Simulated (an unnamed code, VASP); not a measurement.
# Ti3Si: VASP beside the unnamed code

```
Ti Si
1.0
     4.55052    0.00000    0.00000
    -2.27526    3.94087    0.00000
     0.00000    0.00000    3.51612
Ti Si
3 1
Cartesian
  1.0774 2.0052 0.0000
  0.0000 3.8714 0.0000
  -1.0774 2.0052 0.0000
  0.0000 0.0000 0.0000
```

Alike in both runs: task single point; functional PBE; k mesh 6 × 6 × 6; occupations gaussian, width 0.1 eV; no spin polarisation.

|  | VASP | unnamed code |
| --- | --- | --- |
| version | VASP 6.6.1 | unnamed code |
| potentials or method | VASP PAW PBE potentials, release 64 (Ti_sv, Si) | scalar-relativistic, plane waves, PAW |
| plane-wave cutoff (eV) | 520 | 420 |
| valence electrons in the cell | 40 | 40 |

|  | VASP | unnamed code | unnamed code less VASP |
| --- | --- | --- | --- |
| gap on the k mesh at the Fermi level (eV) | none | none | - |
| rms of the force components (eV/Å) | 1.222 | 1.107 | -0.1148 |

Atom by atom the forces differ by 0.115 eV/Å (rms over components). A gap of «none» marks a metal or a gap that the smearing closes.

Caveats: forces of over 1 eV/Å show positions far from the minimum, so gaps and moduli don't describe the material at rest.

Time and hardware:

- unnamed code: 4.3 s of wall time on 1 thread of an Intel Xeon at 2.7 GHz, started by `dft run input.yaml --threads 1 --pin off --max-ram 2560MiB --backend cpu --events-out ev --progress --plain --runs-dir out`.

Each run was timed once on a shared host, so it is rough. A time includes anything else that the run computed. The unnamed code was a development build. These times show the scale of the cost.
